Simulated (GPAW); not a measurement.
The system is ZnP.

```
Zn P
1.0
     3.41939    0.00000    0.00000
     0.00000    3.41939    0.00000
     0.00000    0.00000    3.41939
Zn P
1 1
Direct
  0.00000 0.00000 0.00000
  0.50000 0.50000 0.50000
```

The cell was built by a generator and needn't be a form met in nature.

Base run:

```yaml
Program: GPAW 26.7.0
Functional: r2SCAN
Potentials_or_basis: GPAW PAW data sets (gpaw-data 1.2.1)
Cutoff: 600 eV
Basis: pw
k_mesh: 8 × 8 × 8
Occupations: fermi-dirac, width 0.05 eV
Spin: no spin polarisation
```

Its results: pressure -13.4 GPa.

Problem. The run is repeated on the same cell with these changes: functional from r2SCAN to PBE. What comes out?

Solution. Pressure -12.0 GPa.

Caveats: the PAW data sets were made with another functional, which shifts forces and pressure a little (some runs).

Wall-clock times with 2 atoms in the input: PBE band structure, 25 s; r2SCAN band structure, 79 s. They ran on one thread of Intel Xeon Platinum 8259CL (Skylake/Cascade Lake). Each time covers all that its run computed. The hosts were shared with other jobs.
